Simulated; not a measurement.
**Structure relaxation of KIr₃**

The calculation used DFT r2SCAN, scalar-relativistic, plane waves, PAW. Cutoff 500 eV, Γ-centred k mesh, Gaussian smearing, no spin polarisation in the final step.

KIr₃ was placed on the BiF3 (D0_3) structure type (Fm-3m, No. 225), with K in place of Bi, Ir in place of F, at a guessed volume.

```
CELL_PARAMETERS angstrom
0.00000 3.52818 3.52818
3.52818 0.00000 3.52818
3.52818 3.52818 0.00000
ATOMIC_POSITIONS crystal
K 0.00000 0.00000 0.00000
Ir 0.50000 0.50000 0.50000
Ir 0.25000 0.25000 0.25000
Ir 0.75000 0.75000 0.75000
```

Cell and atoms relax at zero pressure; the relaxation can't lower the symmetry of the start. After a coarse first stage the cell is made exact in the group found at 0.06 Å.

Formation energies are uncorrected and refer to the elements' standard structures at the same level.

Question: What does it relax into?

Answer: It keeps Fm-3m (No. 225). The result has the BiF3 (D0_3) structure. Conventional cell: a = 6.416 Å. K has 8 Ir at 2.78 Å and 6 Ir at 3.21 Å; around Ir on Wyckoff site b (1 atom of the primitive cell) lie 8 Ir at 2.78 Å and 6 K at 3.21 Å; around Ir on Wyckoff site c (2 atoms of the primitive cell) lie 4 Ir at 2.78 Å, 4 K at 2.78 Å and 6 Ir at 3.21 Å.

```
K Ir
1.0
     0.00000    3.20798    3.20798
     3.20798    0.00000    3.20798
     3.20798    3.20798    0.00000
K Ir
1 3
Cartesian
  0.0000 0.0000 0.0000
  3.2080 3.2080 3.2080
  1.6040 1.6040 1.6040
  4.8120 4.8120 4.8120
```

Question: What are its volume, energy, density and gap?

Answer: The volume per atom is 16.51 Å³, the density is 15.49 g/cm³ and the energy over the elements is 1.33 eV/atom. The gap on the 12×12×12 mesh is 0 eV (a metal).

The final run used a 12×12×12 mesh on its 4-atom cell and 0.10 eV smearing. For metals, differences of a few meV/atom aren't resolved. Spin–orbit coupling is left out. Symmetry constrained the relaxation, so the result can be a saddle point. The steps took of the order of 70 core-seconds in all.

Cost: 4 runs of about 1.2 core-minutes in all, on AMD EPYC 7B13 (Zen 3) (shared hosts).